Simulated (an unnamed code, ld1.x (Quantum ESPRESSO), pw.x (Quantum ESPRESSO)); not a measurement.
From atom to crystal: PAW potential for Li

```json
{
 "Element": "Li",
 "Generator": "ld1.x (Quantum ESPRESSO) 7.5",
 "Type": "PAW",
 "Functional": "PBE",
 "Relativity": "scalar-relativistic",
 "Frozen core": "none",
 "Valence charge": "3",
 "Reference configuration": "1s2 2s1 2p0",
 "Partial waves": "1s (bound): rcut 0.90, rcutus 1.00 bohr; 2s (bound): rcut 0.90, rcutus 1.00 bohr; 2p (bound, empty): rcut 3.95, rcutus 4.40 bohr; 2p channel at 0.95 Ry: rcut 3.95, rcutus 4.40 bohr; 3d channel at 0.3 Ry: rcut 3.05, rcutus 3.65 bohr; 3d channel at 2.25 Ry: rcut 3.05, rcutus 3.65 bohr",
 "Local potential": "all-electron potential smoothed inside 1.50 bohr (lloc = -1)",
 "Core correction": "none",
 "Augmentation charge": "PSQ, inside the norm-conserving radii"
}
```

Atomic tests: cutoffs needed: 50 Ry and 80 Ry (the cutoffs (Ry, on a coarse ladder) from which the occupation-weighted sum of valence levels, in a spherical-Bessel basis at the reference potential, stays within 10 and 1 mRy of its value at 400 Ry); ghost test: no extra level below or beside the all-electron valence levels (s, p, d, f tested) (spherical-Bessel basis up to 400 Ry, 20 bohr box); largest excitation error: -38 meV (all-electron minus pseudo) for 1s1 2s1 2p0, out of 4 test configurations.

Crystal test: bcc Li in pw.x 7.5, no spin, 13³ k-points, Fermi–Dirac smearing 0.01 Ry, cutoffs 100/800 Ry. The reference is all-electron LAPW (unnamed code) with the same functional, mesh and smearing; V0 and B0 come from Birch–Murnaghan fits to the pressures at five volumes. Errors are pseudo minus all-electron; Δ is the rms difference of the E(V) curves that follow from these fits, minima aligned, over ±6 % about the mean V0. Mesh and smearing are coarse, so the numbers serve the comparison and aren't converged zero-temperature values; the lattice is a test structure that the element need not adopt.

All-electron: a0 = 3.436 Å (V0 = 20.29 Å³/atom), B0 = 13.8 GPa.

**Question.** How far does the potential miss the all-electron equation of state?

**Answer.** mean pressure error (GPa): -0.36; a0 (Å): 3.409; a0 error (%): -0.79; B0 error (%): +13.6; Δ (meV/atom): 1.5. The largest radius (4.40 bohr) exceeds half the bond length (2.82 bohr), so the spheres overlap, which is one possible source of error among others. This is a poor potential for the solid.

```tsv
V (Å³/atom)	P all-electron (GPa)	P pseudo (GPa)
19.352	0.71	0.38
19.862	0.30	-0.04
20.371	-0.05	-0.42
20.880	-0.38	-0.75
21.390	-0.67	-1.05
```

**Question.** At the middle volume, how do free energy and pressure move when the wave cutoff is lowered (ecutrho held at 800 Ry)?

**Answer.**

| cutoff (Ry) | shift of F (meV/atom) | shift of P (GPa) |
| --- | --- | --- |
| 45 | +170.3 | -3.83 |
| 60 | +42.5 | -0.61 |
| 80 | +9.3 | -0.23 |

Input at the middle volume:

```
&control
  calculation='scf', prefix='x', pseudo_dir='./', outdir='./tmp', tstress=.true., disk_io='none'
/
&system
  ibrav=0, nat=1, ntyp=1, ecutwfc=100, ecutrho=800, nbnd=8,
  occupations='smearing', smearing='fd', degauss=0.01
/
&electrons
  conv_thr=1e-09, mixing_beta=0.4, electron_maxstep=70
/
ATOMIC_SPECIES
Li 1.0 Li.UPF
CELL_PARAMETERS angstrom
  -1.72048458 1.72048458 1.72048458
  1.72048458 -1.72048458 1.72048458
  1.72048458 1.72048458 -1.72048458
ATOMIC_POSITIONS crystal
Li 0.0000 0.0000 0.0000
K_POINTS automatic
13 13 13 0 0 0
```

```bash
pw.x < Li.scf.in > Li.scf.out
```

Lines of the output:

```
Message from routine setup:
     using ibrav=0 with symmetry is DISCOURAGED, use correct ibrav instead
     lattice parameter (alat)  =       5.6313  a.u.
     unit-cell volume          =     137.4703 (a.u.)^3
     number of electrons       =         3.00
     number of Kohn-Sham states=            8
     kinetic-energy cutoff     =     100.0000  Ry
     charge density cutoff     =     800.0000  Ry
     scf convergence threshold =      1.0E-09
     Exchange-correlation= SLA  PW   PBX  PBC
     number of k points=    84  Fermi-Dirac smearing, width (Ry)=  0.0100
     iteration #  1     ecut=   100.00 Ry     beta= 0.40
     c_bands:  2 eigenvalues not converged
     c_bands:  1 eigenvalues not converged
     c_bands:  1 eigenvalues not converged
     c_bands:  1 eigenvalues not converged
     c_bands:  1 eigenvalues not converged
     total energy              =     -15.04707657 Ry
     estimated scf accuracy    <       0.00005661 Ry
     iteration #  2     ecut=   100.00 Ry     beta= 0.40
     total energy              =     -15.04869675 Ry
     estimated scf accuracy    <       0.00002129 Ry
     iteration #  3     ecut=   100.00 Ry     beta= 0.40
     total energy              =     -15.04881972 Ry
     estimated scf accuracy    <       0.00000094 Ry
     iteration #  4     ecut=   100.00 Ry     beta= 0.40
     total energy              =     -15.04882449 Ry
     estimated scf accuracy    <       0.00000002 Ry
     iteration #  5     ecut=   100.00 Ry     beta= 0.40
     total energy              =     -15.04882473 Ry
     estimated scf accuracy    <          2.9E-09 Ry
     iteration #  6     ecut=   100.00 Ry     beta= 0.40
     the Fermi energy is     0.8152 ev
!    total energy              =     -15.04882474 Ry
     estimated scf accuracy    <          1.9E-10 Ry
     smearing contrib. (-TS)   =      -0.00204431 Ry
     The total energy is F=E-TS. E is the sum of the following terms:
     one-electron contribution =     -10.57481845 Ry
     hartree contribution      =       4.21625008 Ry
     xc contribution           =      -3.65101563 Ry
     ewald contribution        =      -5.03700959 Ry
     one-center paw contrib.   =      -0.00018684 Ry
     convergence has been achieved in   6 iterations
          total   stress  (Ry/bohr**3)                   (kbar)     P=       -4.16
     Message from routine punch:
     Nothing written, as per user request (disk_io='none')
```

The run at the middle volume (84 k-points, 6 iterations) took about 23 s on one core of a shared host (Neoverse-V2, 96 threads, 742 GiB, load 50).
